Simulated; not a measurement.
A trial cell of TbBe₂H₂, before relaxation:

```xyz
5
Lattice="2.6882 0.0000 0.0000 -1.3441 2.3280 0.0000 0.0000 0.0000 5.3271" Properties=species:S:1:pos:R:3 pbc="T T T"
Tb    0.0000    0.0000    2.6635
Be    0.0000    1.5520    0.0000
Be    1.3441    0.7760    0.0000
H     0.0000    0.0000    1.4909
H     0.0000    0.0000    3.8362
```

All numbers below come from DFT PBE, scalar-relativistic, plane waves, PAW, and for the lanthanide a 4f-in-core norm-conserving potential. Cutoff 690 eV, Gaussian smearing, Γ-centred meshes. Cell and atoms relax first on a coarse mesh and then on a finer one. In between, the cell is made exact in the group found at 0.06 Å. In metals the finer mesh still leaves noise of several meV/atom or more. The steps can't lower the symmetry of their start. No spin polarisation.

A guess keeps its type if space group and coordination stay and the shape of the cell changes little (axis ratios within about 15 %, angles within 6°); the volume may change.

Question: Does it keep its structure type, or change into something else?

Answer: It doesn't keep its type. The symmetry stays P6/mmm (No. 191). The volume per atom grows by 76.7 %, from 6.7 to 11.8 Å³. The shortest distance goes from 1.17 Å (Tb–H) to 0.86 Å (H–H). The ratio c/a of the conventional cell changes by a factor of 0.66. Counting neighbours within 15 % of an atom's shortest distance, the start has Be 3, H 1, Tb 2 and the end Be 9, H 1, Tb 2. In detail, at the end around Tb lie 2 H at 2.02 Å; Be has 3 Be at 2.15 Å and 6 H at 2.20 Å; H has 1 H at 0.86 Å, 1 Tb at 2.02 Å and 6 Be at 2.20 Å.

```cif
data_structure
_symmetry_space_group_name_H-M 'P6/mmm'
_symmetry_Int_Tables_number 191
_cell_length_a 3.7293
_cell_length_b 3.7293
_cell_length_c 4.8914
_cell_angle_alpha 90.000
_cell_angle_beta 90.000
_cell_angle_gamma 120.000
_cell_volume 58.92
loop_
_atom_site_label
_atom_site_type_symbol
_atom_site_symmetry_multiplicity
_atom_site_Wyckoff_symbol
_atom_site_fract_x
_atom_site_fract_y
_atom_site_fract_z
_atom_site_occupancy
Tb1 Tb 1 b 0.00000 0.00000 0.50000 1
Be1 Be 2 c 0.33333 0.66667 0.00000 1
H1 H 2 e 0.00000 0.00000 0.08780 1
```

The last run used a 12×12×8 mesh (in the run's order of axes) for its 5-atom cell and Gaussian smearing of 0.10 eV. Symmetry constrained the relaxation, so the result can be a saddle point. Another cell of TbBe2H2 relaxed alike, in P-3m1, lies 0.84 eV/atom lower, so this cell isn't the stable form at this level.

The lanthanide is trivalent by construction, without f bands, f moments or other valences.

Wall time of the runs with 5 atoms in the input, where recorded: PBE single point, 3.8 s; PBE cell relaxation (3 runs), 76 s to 3.6 min each. They ran on one thread of Intel Xeon at 2.5 GHz (Skylake/Cascade Lake). Launch command: `dft run input.yaml --threads 1 --pin off --max-ram 2560MiB --backend cpu --events-out ev --progress --plain --runs-dir out`. This isn't a like-for-like benchmark. The hosts were shared, and the program was a development build.
